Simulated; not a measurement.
# LuHg (CsCl type): zero-pressure volume and bulk modulus with PBEsol + D3(BJ)

What volume and stiffness does PBEsol + D3(BJ) give for LuHg (CsCl type)?

Computed with an electronic-structure code (DFT PBEsol + D3(BJ), scalar-relativistic, plane waves, PAW, unless a step's input says otherwise).

## Step 1: Starting point

It takes space group Pm-3m (No. 221, cubic). Conventional cell: a = 3.607 Å, b = 3.607 Å, c = 3.607 Å, α = 90.00°, β = 90.00°, γ = 90.00°. Lu (site symmetry m-3m) has 8 Hg at 3.12 Å as nearest neighbours. Hg (site symmetry m-3m) is surrounded by 8 Lu at 3.12 Å.

As a file:

```cif
data_structure
_symmetry_space_group_name_H-M 'Pm-3m'
_symmetry_Int_Tables_number 221
_cell_length_a 3.6070
_cell_length_b 3.6070
_cell_length_c 3.6070
_cell_angle_alpha 90.000
_cell_angle_beta 90.000
_cell_angle_gamma 90.000
_cell_volume 46.93
loop_
_atom_site_label
_atom_site_type_symbol
_atom_site_symmetry_multiplicity
_atom_site_Wyckoff_symbol
_atom_site_fract_x
_atom_site_fract_y
_atom_site_fract_z
_atom_site_occupancy
Lu1 Lu 1 a 0.00000 0.00000 0.00000 1
Hg1 Hg 1 b 0.50000 0.50000 0.50000 1
```

At PBE, an earlier run found 2.94 GPa for this cell of 23.464 Å³/atom (8×8×8 mesh), a metal on this mesh.

## Step 2: At the given cell

input.yaml reads:

```yaml
crystal:
  lattice:
    - [3.6069977059, 0.0, 0.0]
    - [0.0, 3.6069977059, 0.0]
    - [0.0, 0.0, 3.6069977059]
  atoms:
    - { symbol: Lu, position: [0.0, 0.0, 0.0] }
    - { symbol: Hg, position: [0.5, 0.5, 0.5] }
basis:
  ecutwfc: 420
  ecutrho_ratio: 4
kpoints:
  mp_grid: { grid: [8, 8, 8] }
hamiltonian:
  xc: pbesol
  dispersion: d3bj
scf:
  occupations: { method: gaussian, width: 0.05 }
output:
  forces: true
  stress: true
  eigenvalues: true
```

Started as:

```sh
dft run input.yaml --threads 4 --pin off --max-ram 6144MiB --backend cpu --events-out ev --progress --plain --runs-dir out
```

Standard output, cut to the lines that bear on the results:

```text
Warning: RAYON_NUM_THREADS=4 ignored (pool sized by the plan → 4); use --threads N
[...]
Pseudopotentials: kind: paw
Pseudopotential: Lu, paw, valence charge 25, recommended cutoff 420 eV (normal), Lu.paw
Pseudopotential: Hg, paw, valence charge 20, recommended cutoff 420 eV (normal), Hg.paw
Functional definition: PBEsol
[...]
Crystal: 2 atoms, lattice volume = 46.929 Å³
Basis set: ecut = 420 eV, 925 PW (Γ), exchange–correlation on 50×50×50 points (8 copies of the dense FFT grid, shifted against one another)
Bands: 27, of which v1, the nominal top of the filled ones, is band 23 counted from 1 (22 counted from 0)
Symmetry: 48 space group operations
Space group: Pm-3m (ITA 221), of the structure as read, at distance tolerance 3.6e-5 Å
k-points: 35 of 512
[...]
SCF iter   1: F=—  HF=-28281.482991 eV  |F-HF|=—  |Δ(HF+E_count)|=         —  Δρ=2.61e-3  dr2=3.13e-3  ethr=1.77e-3  ⟨swp⟩=5.4  Hψ=4767  notcnv=0
[...]
SCF iter   6: F=-28281.481193 eV  HF=-28281.481193 eV  |F-HF|=4.87e-10  |Δ(HF+E_count)|=   2.05e-7  Δρ=1.57e-5  dr2=7.74e-8  ethr=2.22e-10  ⟨swp⟩=8.2  Hψ=7093  notcnv=0
[...]
SCF converged after 6 iterations
Free energy (F): -28281.481193 eV
[...]
E sigma→0 (E₀):  -28281.479515 eV
Entropy (-TS):   -0.003355 eV (-1.678 meV/atom)
Fermi energy:    16.690654 eV
[...]
--- Forces (eV/Å), atoms counted from 1 ---
  atom   1  Lu    -0.00000000    -0.00000000    -0.00000000
  atom   2  Hg     0.00000000    -0.00000000     0.00000000
[...]
--- Stress (GPa, compression-positive) ---
       -4.491233      -0.000000       0.000000
        0.000000      -4.491233       0.000000
        0.000000       0.000000      -4.491233
  P = ⅓ Tr σ = -4.4912 GPa (-44.912 kbar)
--- Band table (eV; the first three rows and the last of 35) ---
  k-point 0: bands = ["-98.9783", "-47.3268", "-47.3268", "-47.3268", "-40.1298", "-10.7279", "-10.7279", "-10.7279", "7.8513", "8.6841", "8.6841", "9.3631", "9.3631", "9.3631", "11.1208", "11.1208", "11.1208", "11.1257", "11.1257", "11.1257", "11.1446", "17.1431", "17.1431", "21.1277", [...]
[...]
```

It took 0.91 s on 4 threads of Arm Neoverse V2, shared host; peak memory 0.35 GiB.

Result: volume 23.464 Å³/atom, pressure -4.49 GPa, no gap.

## Step 3: Stepping to 22.762 Å³/atom

input.yaml, as its differences from that of step 2:

```diff
@@ -2,5 +2,5 @@
   lattice:
-    - [3.6069977059, 0.0, 0.0]
-    - [0.0, 3.6069977059, 0.0]
-    - [0.0, 0.0, 3.6069977059]
+    - [3.5706326067, 0.0, 0.0]
+    - [0.0, 3.5706326067, 0.0]
+    - [0.0, 0.0, 3.5706326067]
   atoms:
```

Started as:

```sh
dft run input.yaml --threads 4 --pin off --max-ram 6144MiB --backend cpu --events-out ev --progress --plain --runs-dir out
```

Standard output, cut to the lines that bear on the results:

```text
Warning: RAYON_NUM_THREADS=4 ignored (pool sized by the plan → 4); use --threads N
[...]
[... 4 set-up lines as earlier in the session ...]
[...]
Crystal: 2 atoms, lattice volume = 45.523 Å³
Basis set: ecut = 420 eV, 895 PW (Γ), exchange–correlation on 48×48×48 points (8 copies of the dense FFT grid, shifted against one another)
Bands: 27, of which v1, the nominal top of the filled ones, is band 23 counted from 1 (22 counted from 0)
[... 2 set-up lines as earlier in the session ...]
k-points: 35 of 512
[...]
SCF iter   1: F=—  HF=-28281.513771 eV  |F-HF|=—  |Δ(HF+E_count)|=         —  Δρ=2.70e-3  dr2=3.25e-3  ethr=1.77e-3  ⟨swp⟩=5.5  Hψ=4707  notcnv=0
[...]
SCF iter   6: F=-28281.510796 eV  HF=-28281.510796 eV  |F-HF|=1.17e-8  |Δ(HF+E_count)|=   1.55e-7  Δρ=1.19e-5  dr2=3.36e-8  ethr=2.22e-10  ⟨swp⟩=10.2  Hψ=6377  notcnv=0
[...]
SCF converged after 6 iterations
Free energy (F): -28281.510796 eV
[...]
E sigma→0 (E₀):  -28281.509289 eV
Entropy (-TS):   -0.003015 eV (-1.507 meV/atom)
Fermi energy:    17.291801 eV
[...]
--- Forces (eV/Å), atoms counted from 1 ---
  atom   1  Lu     0.00000000    -0.00000000    -0.00000000
  atom   2  Hg     0.00000000    -0.00000000     0.00000000
[...]
--- Stress (GPa, compression-positive) ---
       -2.186272       0.000000       0.000000
        0.000000      -2.186272       0.000000
        0.000000       0.000000      -2.186272
  P = ⅓ Tr σ = -2.1863 GPa (-21.863 kbar)
--- Band table (eV; the first three rows and the last of 35) ---
  k-point 0: bands = ["-98.4501", "-46.7989", "-46.7989", "-46.7989", "-39.4485", "-10.0508", "-10.0508", "-10.0508", "8.2745", "9.1552", "9.1552", "9.8880", "9.8880", "9.8880", "11.7950", "11.7950", "11.7950", "11.8006", "11.8006", "11.8006", "11.8206", "17.7459", "17.7459", "21.8639", [...]
[...]
```

Wall time 0.74 s (4 threads of Arm Neoverse V2, shared host); peak memory 0.35 GiB.

In short: volume 22.762 Å³/atom, pressure -2.19 GPa, metallic.

## Step 4: Stepping to 22.190 Å³/atom

input.yaml, as its differences from that of step 3:

```diff
@@ -2,5 +2,5 @@
   lattice:
-    - [3.5706326067, 0.0, 0.0]
-    - [0.0, 3.5706326067, 0.0]
-    - [0.0, 0.0, 3.5706326067]
+    - [3.5404868977, 0.0, 0.0]
+    - [0.0, 3.5404868977, 0.0]
+    - [0.0, 0.0, 3.5404868977]
   atoms:
```

Started as:

```sh
dft run input.yaml --threads 4 --pin off --max-ram 6144MiB --backend cpu --events-out ev --progress --plain --runs-dir out
```

Standard output, cut to the lines that bear on the results:

```text
Warning: RAYON_NUM_THREADS=4 ignored (pool sized by the plan → 4); use --threads N
[...]
[... 4 set-up lines as earlier in the session ...]
[...]
Crystal: 2 atoms, lattice volume = 44.380 Å³
Basis set: ecut = 420 eV, 895 PW (Γ), exchange–correlation on 48×48×48 points (8 copies of the dense FFT grid, shifted against one another)
Bands: 27, of which v1, the nominal top of the filled ones, is band 23 counted from 1 (22 counted from 0)
[... 1 set-up line as earlier in the session ...]
Space group: Pm-3m (ITA 221), of the structure as read, at distance tolerance 3.5e-5 Å
k-points: 35 of 512
[...]
SCF iter   1: F=—  HF=-28281.520644 eV  |F-HF|=—  |Δ(HF+E_count)|=         —  Δρ=2.78e-3  dr2=3.39e-3  ethr=1.77e-3  ⟨swp⟩=5.3  Hψ=4727  notcnv=0
[...]
SCF iter   6: F=-28281.518687 eV  HF=-28281.518687 eV  |F-HF|=5.96e-9  |Δ(HF+E_count)|=   1.30e-7  Δρ=1.57e-5  dr2=8.28e-8  ethr=2.22e-10  ⟨swp⟩=9.7  Hψ=6279  notcnv=0
[...]
SCF converged after 6 iterations
Free energy (F): -28281.518687 eV
[...]
E sigma→0 (E₀):  -28281.517213 eV
Entropy (-TS):   -0.002948 eV (-1.474 meV/atom)
Fermi energy:    17.807157 eV
[...]
--- Forces (eV/Å), atoms counted from 1 ---
  atom   1  Lu    -0.00000000     0.00000000    -0.00000000
  atom   2  Hg     0.00000000    -0.00000000     0.00000000
[...]
--- Stress (GPa, compression-positive) ---
        0.016183       0.000000       0.000000
       -0.000000       0.016183      -0.000000
        0.000000      -0.000000       0.016183
  P = ⅓ Tr σ = 0.0162 GPa (0.162 kbar)
--- Band table (eV; the first three rows and the last of 35) ---
  k-point 0: bands = ["-97.9966", "-46.3460", "-46.3460", "-46.3460", "-38.8649", "-9.4706", "-9.4706", "-9.4706", "8.6400", "9.5574", "9.5574", "10.3381", "10.3381", "10.3381", "12.3728", "12.3728", "12.3728", "12.3791", "12.3791", "12.3791", "12.4000", "18.2641", "18.2641", "22.4961", [...]
[...]
```

Wall time 0.73 s (4 threads of Arm Neoverse V2, shared host); peak memory 0.35 GiB.

This gives: volume 22.190 Å³/atom, pressure 0.02 GPa, no gap.

## Step 5: Volume × 0.98 of the new zero

input.yaml, as its differences from that of step 4:

```diff
@@ -2,5 +2,5 @@
   lattice:
-    - [3.5404868977, 0.0, 0.0]
-    - [0.0, 3.5404868977, 0.0]
-    - [0.0, 0.0, 3.5404868977]
+    - [3.5167245247, 0.0, 0.0]
+    - [0.0, 3.5167245247, 0.0]
+    - [0.0, 0.0, 3.5167245247]
   atoms:
```

Started as:

```sh
dft run input.yaml --threads 4 --pin off --max-ram 6144MiB --backend cpu --events-out ev --progress --plain --runs-dir out
```

Standard output, cut to the lines that bear on the results:

```text
Warning: RAYON_NUM_THREADS=4 ignored (pool sized by the plan → 4); use --threads N
[...]
[... 4 set-up lines as earlier in the session ...]
[...]
Crystal: 2 atoms, lattice volume = 43.493 Å³
Basis set: ecut = 420 eV, 847 PW (Γ), exchange–correlation on 48×48×48 points (8 copies of the dense FFT grid, shifted against one another)
Bands: 27, of which v1, the nominal top of the filled ones, is band 23 counted from 1 (22 counted from 0)
[... 2 set-up lines as earlier in the session ...]
k-points: 35 of 512
[...]
SCF iter   1: F=—  HF=-28281.515063 eV  |F-HF|=—  |Δ(HF+E_count)|=         —  Δρ=2.86e-3  dr2=3.60e-3  ethr=1.77e-3  ⟨swp⟩=5.3  Hψ=4783  notcnv=0
[...]
SCF iter   6: F=-28281.513380 eV  HF=-28281.513380 eV  |F-HF|=9.82e-11  |Δ(HF+E_count)|=   2.39e-7  Δρ=1.14e-5  dr2=3.17e-8  ethr=2.22e-10  ⟨swp⟩=9.7  Hψ=6123  notcnv=0
[...]
SCF converged after 6 iterations
Free energy (F): -28281.513380 eV
[...]
E sigma→0 (E₀):  -28281.511925 eV
Entropy (-TS):   -0.002910 eV (-1.455 meV/atom)
Fermi energy:    18.224352 eV
[...]
--- Forces (eV/Å), atoms counted from 1 ---
  atom   1  Lu    -0.00000000     0.00000000     0.00000000
  atom   2  Hg     0.00000000    -0.00000000     0.00000000
[...]
--- Stress (GPa, compression-positive) ---
        1.942962       0.000000       0.000000
        0.000000       1.942962       0.000000
        0.000000      -0.000000       1.942962
  P = ⅓ Tr σ = 1.9430 GPa (19.430 kbar)
--- Band table (eV; the first three rows and the last of 35) ---
  k-point 0: bands = ["-97.6300", "-45.9798", "-45.9798", "-45.9798", "-38.3923", "-9.0008", "-9.0008", "-9.0008", "8.9377", "9.8814", "9.8814", "10.7020", "10.7020", "10.7020", "12.8401", "12.8401", "12.8401", "12.8472", "12.8472", "12.8472", "12.8686", "18.6849", "18.6849", "23.0091", [...]
[...]
```

It took 0.72 s on 4 threads of Arm Neoverse V2, shared host; peak memory 0.35 GiB.

Result: volume 21.746 Å³/atom, pressure 1.94 GPa, no gap.

## Step 6: Volume × 1.02 of the new zero

input.yaml, as its differences from that of step 5:

```diff
@@ -2,5 +2,5 @@
   lattice:
-    - [3.5167245247, 0.0, 0.0]
-    - [0.0, 3.5167245247, 0.0]
-    - [0.0, 0.0, 3.5167245247]
+    - [3.5639345141, 0.0, 0.0]
+    - [0.0, 3.5639345141, 0.0]
+    - [0.0, 0.0, 3.5639345141]
   atoms:
```

Started as:

```sh
dft run input.yaml --threads 4 --pin off --max-ram 6144MiB --backend cpu --events-out ev --progress --plain --runs-dir out
```

Standard output, cut to the lines that bear on the results:

```text
Warning: RAYON_NUM_THREADS=4 ignored (pool sized by the plan → 4); use --threads N
[...]
[... 4 set-up lines as earlier in the session ...]
[...]
Crystal: 2 atoms, lattice volume = 45.268 Å³
Basis set: ecut = 420 eV, 895 PW (Γ), exchange–correlation on 48×48×48 points (8 copies of the dense FFT grid, shifted against one another)
Bands: 27, of which v1, the nominal top of the filled ones, is band 23 counted from 1 (22 counted from 0)
[... 2 set-up lines as earlier in the session ...]
k-points: 35 of 512
[...]
SCF iter   1: F=—  HF=-28281.516816 eV  |F-HF|=—  |Δ(HF+E_count)|=         —  Δρ=2.72e-3  dr2=3.28e-3  ethr=1.77e-3  ⟨swp⟩=5.4  Hψ=4688  notcnv=0
[...]
SCF iter   6: F=-28281.513908 eV  HF=-28281.513908 eV  |F-HF|=1.28e-8  |Δ(HF+E_count)|=   1.46e-7  Δρ=9.93e-6  dr2=2.36e-8  ethr=2.22e-10  ⟨swp⟩=10.2  Hψ=6326  notcnv=0
[...]
SCF converged after 6 iterations
Free energy (F): -28281.513908 eV
[...]
E sigma→0 (E₀):  -28281.512414 eV
Entropy (-TS):   -0.002988 eV (-1.494 meV/atom)
Fermi energy:    17.404965 eV
[...]
--- Forces (eV/Å), atoms counted from 1 ---
  atom   1  Lu     0.00000000     0.00000000     0.00000000
  atom   2  Hg     0.00000000    -0.00000000     0.00000000
[...]
--- Stress (GPa, compression-positive) ---
       -1.719295       0.000000       0.000000
        0.000000      -1.719295       0.000000
        0.000000       0.000000      -1.719295
  P = ⅓ Tr σ = -1.7193 GPa (-17.193 kbar)
--- Band table (eV; the first three rows and the last of 35) ---
  k-point 0: bands = ["-98.3505", "-46.6994", "-46.6994", "-46.6994", "-39.3205", "-9.9235", "-9.9235", "-9.9235", "8.3546", "9.2437", "9.2437", "9.9869", "9.9869", "9.9869", "11.9217", "11.9217", "11.9217", "11.9275", "11.9275", "11.9275", "11.9477", "17.8595", "17.8595", "22.0025", [...]
[...]
```

Run time: 0.73 s. Hardware: 4 threads of Arm Neoverse V2, shared host; peak memory 0.35 GiB.

Read off: volume 22.634 Å³/atom, pressure -1.72 GPa, metallic.

## Step 7: Volume × 0.96 of the new zero

input.yaml, as its differences from that of step 6:

```diff
@@ -2,5 +2,5 @@
   lattice:
-    - [3.5639345141, 0.0, 0.0]
-    - [0.0, 3.5639345141, 0.0]
-    - [0.0, 0.0, 3.5639345141]
+    - [3.4926366144, 0.0, 0.0]
+    - [0.0, 3.4926366144, 0.0]
+    - [0.0, 0.0, 3.4926366144]
   atoms:
```

Started as:

```sh
dft run input.yaml --threads 4 --pin off --max-ram 6144MiB --backend cpu --events-out ev --progress --plain --runs-dir out
```

Standard output, cut to the lines that bear on the results:

```text
Warning: RAYON_NUM_THREADS=4 ignored (pool sized by the plan → 4); use --threads N
[...]
[... 4 set-up lines as earlier in the session ...]
[...]
Crystal: 2 atoms, lattice volume = 42.605 Å³
Basis set: ecut = 420 eV, 847 PW (Γ), exchange–correlation on 48×48×48 points (8 copies of the dense FFT grid, shifted against one another)
Bands: 27, of which v1, the nominal top of the filled ones, is band 23 counted from 1 (22 counted from 0)
[... 2 set-up lines as earlier in the session ...]
k-points: 35 of 512
[...]
SCF iter   1: F=—  HF=-28281.499073 eV  |F-HF|=—  |Δ(HF+E_count)|=         —  Δρ=2.98e-3  dr2=3.94e-3  ethr=1.77e-3  ⟨swp⟩=5.2  Hψ=4745  notcnv=0
[...]
SCF iter   7: F=-28281.496757 eV  HF=-28281.496757 eV  |F-HF|=1.19e-8  |Δ(HF+E_count)|=   4.39e-9  Δρ=6.52e-6  dr2=1.58e-8  ethr=2.22e-10  ⟨swp⟩=8.6  Hψ=5376  notcnv=0
[...]
SCF converged after 7 iterations
Free energy (F): -28281.496757 eV
[...]
E sigma→0 (E₀):  -28281.495301 eV
Entropy (-TS):   -0.002912 eV (-1.456 meV/atom)
Fermi energy:    18.657941 eV
[...]
--- Forces (eV/Å), atoms counted from 1 ---
  atom   1  Lu     0.00000000    -0.00000000     0.00000000
  atom   2  Hg     0.00000000     0.00000000    -0.00000000
[...]
--- Stress (GPa, compression-positive) ---
        4.094874       0.000000      -0.000000
        0.000000       4.094874       0.000000
        0.000000       0.000000       4.094874
  P = ⅓ Tr σ = 4.0949 GPa (40.949 kbar)
--- Band table (eV; the first three rows and the last of 35) ---
  k-point 0: bands = ["-97.2485", "-45.5991", "-45.5991", "-45.5991", "-37.9021", "-8.5133", "-8.5133", "-8.5133", "9.2487", "10.2171", "10.2171", "11.0801", "11.0801", "11.0801", "13.3251", "13.3251", "13.3251", "13.3329", "13.3329", "13.3329", "13.3549", "19.1228", "19.1228", "23.5426", [...]
[...]
```

Wall time 0.73 s (4 threads of Arm Neoverse V2, shared host); peak memory 0.35 GiB.

Result: volume 21.302 Å³/atom, pressure 4.09 GPa, a metal on this mesh.

## Step 8: Volume × 1.04 of the new zero

input.yaml, as its differences from that of step 7:

```diff
@@ -2,5 +2,5 @@
   lattice:
-    - [3.4926366144, 0.0, 0.0]
-    - [0.0, 3.4926366144, 0.0]
-    - [0.0, 0.0, 3.4926366144]
+    - [3.5870775945, 0.0, 0.0]
+    - [0.0, 3.5870775945, 0.0]
+    - [0.0, 0.0, 3.5870775945]
   atoms:
```

Started as:

```sh
dft run input.yaml --threads 4 --pin off --max-ram 6144MiB --backend cpu --events-out ev --progress --plain --runs-dir out
```

Standard output, cut to the lines that bear on the results:

```text
Warning: RAYON_NUM_THREADS=4 ignored (pool sized by the plan → 4); use --threads N
[...]
[... 4 set-up lines as earlier in the session ...]
[...]
Crystal: 2 atoms, lattice volume = 46.155 Å³
Basis set: ecut = 420 eV, 895 PW (Γ), exchange–correlation on 48×48×48 points (8 copies of the dense FFT grid, shifted against one another)
Bands: 27, of which v1, the nominal top of the filled ones, is band 23 counted from 1 (22 counted from 0)
[... 2 set-up lines as earlier in the session ...]
k-points: 35 of 512
[...]
SCF iter   1: F=—  HF=-28281.501627 eV  |F-HF|=—  |Δ(HF+E_count)|=         —  Δρ=2.66e-3  dr2=3.22e-3  ethr=1.77e-3  ⟨swp⟩=5.5  Hψ=4783  notcnv=0
[...]
SCF iter   6: F=-28281.499988 eV  HF=-28281.499988 eV  |F-HF|=1.24e-8  |Δ(HF+E_count)|=   7.12e-8  Δρ=1.19e-5  dr2=4.15e-8  ethr=2.22e-10  ⟨swp⟩=10.3  Hψ=6416  notcnv=0
[...]
SCF converged after 6 iterations
Free energy (F): -28281.499988 eV
[...]
E sigma→0 (E₀):  -28281.498424 eV
Entropy (-TS):   -0.003129 eV (-1.564 meV/atom)
Fermi energy:    17.017205 eV
[...]
--- Forces (eV/Å), atoms counted from 1 ---
  atom   1  Lu    -0.00000000     0.00000000     0.00000000
  atom   2  Hg     0.00000000    -0.00000000     0.00000000
[...]
--- Stress (GPa, compression-positive) ---
       -3.277133       0.000000       0.000000
        0.000000      -3.277133       0.000000
        0.000000       0.000000      -3.277133
  P = ⅓ Tr σ = -3.2771 GPa (-32.771 kbar)
--- Band table (eV; the first three rows and the last of 35) ---
  k-point 0: bands = ["-98.6916", "-47.0402", "-47.0402", "-47.0402", "-39.7593", "-10.3597", "-10.3597", "-10.3597", "8.0807", "8.9401", "8.9401", "9.6481", "9.6481", "9.6481", "11.4875", "11.4875", "11.4875", "11.4927", "11.4927", "11.4927", "11.5122", "17.4705", "17.4705", "21.5276", [...]
[...]
```

It took 1.2 s on 4 threads of Arm Neoverse V2, shared host; peak memory 0.36 GiB.

Result: volume 23.078 Å³/atom, pressure -3.28 GPa, a metal on this mesh.

## Step 9: Energy and pressure against volume

Energies have the smearing extrapolated to zero and count from the lowest point.

| volume (Å³/atom) | energy (meV/atom) | pressure (GPa) |
| --- | --- | --- |
| 21.302 | 10.96 | 4.09 |
| 21.746 | 2.64 | 1.94 |
| 22.190 | 0.00 | 0.02 |
| 22.634 | 2.40 | -1.72 |
| 23.078 | 9.39 | -3.28 |

volume (Å³/atom), energy (meV/atom) and a bar:
```
    21.30       11.0 ##############################
    21.75        2.6 #######
    22.19        0.0 
    22.63        2.4 #######
    23.08        9.4 ##########################
```

## Step 10: Results

| quantity | value |
| --- | --- |
| V0 | 22.193 Å³/atom |
| B0 | 92 GPa |
| gap on the mesh | none (metal) |
| dispersion energy | -487 meV/atom |
| time in all | 5.8 s |

What this shows: PBEsol + D3(BJ) puts the minimum at 22.19 Å³/atom, -5.4 % from the cell given, which stood at 2.9 GPa under PBE, with a bulk modulus of 92 GPa. The PAW datasets were made for PBE. Spin–orbit coupling is left out, though the cell holds Hg; in elements this heavy it can shift levels and gaps by tenths of an eV.
